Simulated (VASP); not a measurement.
## BaF₂ (strained fluorite): a PBE single-point calculation in VASP

INCAR

```
NSW = 0
GGA = PE
SIGMA = 0.02
ENCUT = 520
EDIFF = 1E-7
NBANDS = 19
NELM = 120
ISMEAR = -1
LCHARG = .TRUE.
LELF = .TRUE.
PREC = Accurate
LREAL = .FALSE.
LASPH = .TRUE.
LWAVE = .FALSE.
ISIF = 2
IBRION = -1
```

KPOINTS

```
KPOINTS created by Atomic Simulation Environment
0
Gamma
8 8 8
0 0 0
```

KPOINTS_OPT

```
special points
7
Reciprocal
0.0000000000 0.0000000000 0.0000000000 1
0.5000000000 0.0000000000 0.5000000000 1
0.6250000000 0.2500000000 0.6250000000 1
0.3750000000 0.3750000000 0.7500000000 1
0.5000000000 0.5000000000 0.5000000000 1
0.5000000000 0.2500000000 0.7500000000 1
0.2187500000 -0.2187500000 0.0000000000 1
```

POSCAR

```
Ba F
 1.0000000000000000
     0.0774290943000000    3.0971637718000000    3.0971637718000000
     3.0971637718000000    0.0774290943000000    3.0971637718000000
     3.1745928660999998    3.1745928660999998    0.0000000000000000
 Ba  F
   1   2
Cartesian
  0.0000000000000000  0.0000000000000000 -0.0000000000000000
  1.5872964330500003  1.5872964330500003  1.5157346770840661
  4.7618892991499999  4.7618892991499999  4.6785928665159346
```

VASP ran with the recommended PBE PAW datasets (24 valence electrons in the cell).

Command

```
mpirun -np 1 vasp_std
```

OSZICAR

```
N       E                     dE             d eps       ncg     rms          rms(c)
DAV:   1     0.145417877522E+03    0.14542E+03   -0.13021E+04  3610   0.118E+03
DAV:   2    -0.114940221535E+02   -0.15691E+03   -0.15143E+03  4464   0.262E+02
DAV:   3    -0.187381130334E+02   -0.72441E+01   -0.72167E+01  4453   0.566E+01
DAV:   4    -0.188574535305E+02   -0.11934E+00   -0.11920E+00  4379   0.701E+00
DAV:   5    -0.188606028871E+02   -0.31494E-02   -0.31488E-02  4233   0.895E-01    0.859E+00
DAV:   6    -0.170722607638E+02    0.17883E+01   -0.75337E+00  3805   0.213E+01    0.425E+00
DAV:   7    -0.170665105252E+02    0.57502E-02   -0.28101E-01  3975   0.405E+00    0.221E+00
DAV:   8    -0.170844137176E+02   -0.17903E-01   -0.62760E-02  3662   0.264E+00    0.306E-01
DAV:   9    -0.170905686215E+02   -0.61549E-02   -0.11352E-02  3949   0.746E-01    0.137E-01
DAV:  10    -0.170935284689E+02   -0.29598E-02   -0.31971E-03  3749   0.372E-01    0.383E-02
DAV:  11    -0.170935188573E+02    0.96116E-05   -0.17994E-04  4195   0.105E-01    0.206E-02
DAV:  12    -0.170935400605E+02   -0.21203E-04   -0.50595E-05  3733   0.493E-02    0.318E-03
DAV:  13    -0.170935404772E+02   -0.41674E-06   -0.58548E-07  4129   0.615E-03    0.149E-03
DAV:  14    -0.170935409965E+02   -0.51932E-06   -0.23845E-07  3789   0.375E-03    0.501E-04
DAV:  15    -0.170935410603E+02   -0.63757E-07   -0.20225E-08  3479   0.115E-03
   1 F= -.17093541E+02 E0= -.17093541E+02  d E =-.158275E-10
       N       E                     dE             ncg
DAV:   1     0.456947520462E+04   -0.50417E+04      266
DAV:   2     0.351126124454E+04   -0.10582E+04      328
DAV:   3     0.345759462480E+04   -0.53667E+02      334
DAV:   4     0.345649332936E+04   -0.11013E+01      351
DAV:   5     0.345648135455E+04   -0.11975E-01      331
DAV:   6     0.345648089567E+04   -0.45888E-03      355
DAV:   7     0.345648087837E+04   -0.17300E-04      326
DAV:   8     0.345648087748E+04   -0.88664E-06      280
DAV:   9     0.345648087748E+04   -0.22355E-08      190
```

From OUTCAR

```
k-points           NKPTS =     95   k-points in BZ     NKDIM =     95   number of bands    NBANDS=     19

   NELECT =      24.0000    total number of electrons

   dimension x,y,z NGX =    36 NGY =   36 NGZ =   36
   dimension x,y,z NGXF=    72 NGYF=   72 NGZF=   72

  energy-cutoff  :      520.00
  volume of cell :       59.38
      direct lattice vectors                 reciprocal lattice vectors
     0.077429094  3.097163772  3.097163772    -0.165577461  0.165577461  0.161438024
     3.097163772  0.077429094  3.097163772     0.165577461 -0.165577461  0.161438024
     3.174592866  3.174592866  0.000000000     0.157500511  0.157500511 -0.161438024

 k-points in reciprocal lattice and weights: KPOINTS created by Atomic Simulation Env
   0.00000000  0.00000000  0.00000000       0.002
   0.12500000 -0.00000000  0.00000000       0.008
   0.25000000 -0.00000000  0.00000000       0.008
   0.37500000  0.00000000  0.00000000       0.008
   0.50000000 -0.00000000  0.00000000       0.004
   0.12500000  0.12500000  0.00000000       0.004
   0.25000000  0.12500000  0.00000000       0.008
   0.37500000  0.12500000  0.00000000       0.008
   ...

 E-fermi :  -1.6034

 k-point     1 :       0.0000    0.0000    0.0000
  band No.  band energies     occupation
      1     -25.1543      2.00000
      2     -20.9939      2.00000
      3     -20.9404      2.00000
      4      -9.9910      2.00000
      5      -9.9818      2.00000
      6      -9.9754      2.00000
      7      -3.5869      2.00000
      8      -3.5606      2.00000
      9      -3.5236      2.00000
     10      -2.1449      2.00000
     11      -2.1284      2.00000
     12      -2.1280      2.00000
     13       4.7210      0.00000
     14       7.0996      0.00000
     15       7.1478      0.00000
     16       9.1607      0.00000
     17       9.3525      0.00000
     18       9.5328      0.00000
     19      12.9943      0.00000

 k-point     2 :       0.1250   -0.0000    0.0000
  band No.  band energies     occupation
      1     -25.1224      2.00000
      2     -21.0088      2.00000
      3     -20.9795      2.00000
      4     -10.0159      2.00000
      5     -10.0151      2.00000
      6     -10.0081      2.00000
      7      -3.5141      2.00000
      8      -3.4850      2.00000
      9      -3.3647      2.00000
     10      -2.2518      2.00000
     11      -2.1544      2.00000
     12      -2.1491      2.00000
     13       5.0868      0.00000
     14       7.0955      0.00000
     15       7.1274      0.00000
     16       9.1770      0.00000
     17       9.2484      0.00000
     18       9.4679      0.00000
     19      12.9497      0.00000

 k-point     3 :       0.2500   -0.0000    0.0000
  band No.  band energies     occupation
      1     -25.0428      2.00000
      2     -21.0786      2.00000
      3     -21.0448      2.00000
      4     -10.0945      2.00000
      5     -10.0776      2.00000
      6     -10.0744      2.00000
      7      -3.3453      2.00000
      8      -3.3452      2.00000
      9      -2.9573      2.00000
     10      -2.4718      2.00000
     11      -2.2087      2.00000
     12      -2.1702      2.00000
     13       5.9150      0.00000
     14       7.0001      0.00000
     15       7.2041      0.00000
     16       8.8700      0.00000
     17       9.2402      0.00000
     18       9.5157      0.00000
     19      11.9017      0.00000

 k-point     4 :       0.3750    0.0000    0.0000
  band No.  band energies     occupation
      1     -24.9585      2.00000
      2     -21.1838      2.00000
      3     -21.0794      2.00000
      4     -10.1645      2.00000
      5     -10.1435      2.00000
      6     -10.1305      2.00000
      7      -3.2353      2.00000
      8      -3.1926      2.00000
      9      -2.6797      2.00000
     10      -2.5101      2.00000
     11      -2.2427      2.00000
     12      -2.1570      2.00000
     13       6.6851      0.00000
     14       6.9382      0.00000
     15       7.2937      0.00000
     16       8.3072      0.00000
     17       9.3443      0.00000
     18       9.6489      0.00000
     19      11.7328      0.00000

 k-point     5 :       0.5000   -0.0000    0.0000
  band No.  band energies     occupation
      1     -24.9220      2.00000
      2     -21.2294      2.00000
      3     -21.0935      2.00000
      4     -10.1910      2.00000
      5     -10.1699      2.00000
      6     -10.1531      2.00000
      7      -3.2001      2.00000
      8      -3.1369      2.00000
      9      -2.7230      2.00000
     10      -2.3585      2.00000
     11      -2.2480      2.00000
     12      -2.1362      2.00000
     13       6.9204      0.00000
     14       7.1384      0.00000
     15       7.3435      0.00000
     16       7.7803      0.00000
     17       9.4039      0.00000
     18       9.7324      0.00000
     19      12.1591      0.00000

 k-point     6 :       0.1250    0.1250    0.0000
  band No.  band energies     occupation
      1     -25.1147      2.00000
      2     -21.0243      2.00000
      3     -20.9794      2.00000
      4     -10.0575      2.00000
      5     -10.0329      2.00000
      6      -9.9611      2.00000
      7      -3.4601      2.00000
      8      -3.4206      2.00000
      9      -3.3843      2.00000
     10      -2.3828      2.00000
     11      -2.1189      2.00000
     12      -2.1105      2.00000
     13       5.1865      0.00000
     14       6.9278      0.00000
     15       7.3131      0.00000
     16       9.0074      0.00000
     17       9.2241      0.00000
     18       9.5851      0.00000
     19      13.0749      0.00000

 k-point     7 :       0.2500    0.1250    0.0000
  band No.  band energies     occupation
      1     -25.0529      2.00000
      2     -21.0724      2.00000
      3     -21.0377      2.00000
      4     -10.1268      2.00000
      5     -10.1045      2.00000
      6      -9.9759      2.00000
      7      -3.3186      2.00000
      8      -3.2998      2.00000
      9      -3.0485      2.00000
     10      -2.6154      2.00000
     11      -2.1388      2.00000
     12      -2.1232      2.00000
     13       5.7817      0.00000
     14       6.9091      0.00000
     15       7.3794      0.00000
     16       8.6514      0.00000
     17       9.3126      0.00000
     18       9.6308      0.00000
     19      12.5280      0.00000

 k-point     8 :       0.3750    0.1250    0.0000
  band No.  band energies     occupation
      1     -24.9695      2.00000
      2     -21.1535      2.00000
      3     -21.0953      2.00000
      4     -10.1820      2.00000
      5     -10.1775      2.00000
      6     -10.0441      2.00000
      7      -3.1907      2.00000
      8      -3.1346      2.00000
      9      -2.7725      2.00000
     10      -2.6244      2.00000
     11      -2.1734      2.00000
     12      -2.1682      2.00000
     13       6.2446      0.00000
     14       7.1857      0.00000
     15       7.2760      0.00000
     16       8.4148      0.00000
     17       9.4267      0.00000
     18       9.7519      0.00000
     19      11.8483      0.00000

 k-point     9 :       0.5000    0.1250    0.0000
  band No.  band energies     occupation
      1     -24.9137      2.00000
      2     -21.2194      2.00000
      3     -21.1191      2.00000
      4     -10.2133      2.00000
      5     -10.1930      2.00000
      6     -10.1231      2.00000
      7      -3.1119      2.00000
      8      -3.0466      2.00000
      9      -2.8298      2.00000
     10      -2.3600      2.00000
     11      -2.2461      2.00000
     12      -2.1440      2.00000
     13       6.5066      0.00000
     14       7.0949      0.00000
     15       7.2930      0.00000
     16       8.4031      0.00000
     17       9.4444      0.00000
     18       9.8909      0.00000
     19      12.0410      0.00000

 k-point    10 :      -0.3750    0.1250    0.0000
  band No.  band energies     occupation
      1     -24.9226      2.00000
      2     -21.2126      2.00000
      3     -21.1089      2.00000
      4     -10.1969      2.00000
      5     -10.1695      2.00000
      6     -10.1544      2.00000
      7      -3.0973      2.00000
      8      -3.0727      2.00000
      9      -2.8085      2.00000
     10      -2.4148      2.00000
     11      -2.3178      2.00000
     12      -2.0926      2.00000
     13       6.5623      0.00000
     14       6.9194      0.00000
     15       7.4212      0.00000
     16       8.4552      0.00000
     17       9.3292      0.00000
     18       9.9595      0.00000
     19      12.0053      0.00000

 ...

  Total        0.9586930      0.9586930      0.9732735     -0.4969182      0.0000000      0.0000000
  in kB       25.8665889     25.8665889     26.2599865    -13.4073967      0.0000000      0.0000000
  external PRESSURE =      25.9977214 kB  Pullay stress =       0.0000000 kB

 POSITION                                       TOTAL-FORCE (eV/Angst)
 -----------------------------------------------------------------------------------
      0.00000      0.00000      0.00000        -0.000000      0.000000      0.000000
      1.58730      1.58730      1.51573        -0.000000     -0.000000     -0.019080
      4.76189      4.76189      4.67859         0.000000      0.000000      0.019080
 -----------------------------------------------------------------------------------
    total drift:                               -0.000000     -0.000000      0.000000

  FREE ENERGIE OF THE ION-ELECTRON SYSTEM (eV)
  ---------------------------------------------------
  free  energy   TOTEN  =       -17.0935410603 eV

  energy  without entropy=      -17.0935410603  energy(sigma->0) =      -17.09354106
```

```
gap between bands v and c : 6.75 eV
least direct gap          : 6.85 eV
pressure                  : 2.6 GPa
largest force             : 0.02 eV/Å
```

Band v is the last that the valence electrons fill when counted band by band, and c is the next.

The run took about 100 s on one core of a shared host (Intel Xeon Platinum 8488C) and held 0.29 GiB at most.
